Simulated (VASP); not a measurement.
AgI:

```
Ag I
1.0
     3.83976    0.00000    0.00000
     0.00000    3.83976    0.00000
     0.00000    0.00000    3.83976
Ag I
1 1
Direct
  0.00000 0.00000 0.00000
  0.50000 0.50000 0.50000
```

The cell was built by a generator and needn't be a form met in nature.

Base run:

| Quantity | Value |
| --- | --- |
| Program | VASP 6.6.1 |
| Functional | HSE06 |
| Potentials or basis | VASP PAW PBE potentials, release 64 (Ag, I) |
| Cutoff | 520 eV |
| k mesh | 4 × 4 × 4 |
| Occupations | fermi-dirac, width 0.02 eV |
| Spin | no spin polarisation |

Its results: band gap on the k mesh 0.98 eV, indirect (least direct gap 1.50 eV); pressure 0.7 GPa.

Problem. The run is repeated on the same cell with these changes: functional from HSE06 to PBE. What comes out?

Solution. Band gap on the k mesh none (metal or under the smearing width); pressure 0.8 GPa.

HSE06 gives the wider gap, since exact exchange removes part of the self-interaction.

Caveats: some runs use coarse meshes; the PAW data sets were made with another functional, which shifts forces and pressure a little (some runs); spin-orbit coupling is left out, which moves the levels of the heavy elements (some runs).

A k mesh can miss the band edges.

Wall-clock times with 2 atoms in the input: PBE single point, 5.4 s; HSE06 single point, 4.5 min. They ran on one MPI rank of Intel Xeon 6975P-C (Granite Rapids). Launch command: `mpirun -np 1 vasp_std > vasp.out`. Each time covers all that its run computed. The hosts were shared with other jobs, which can slow a run.
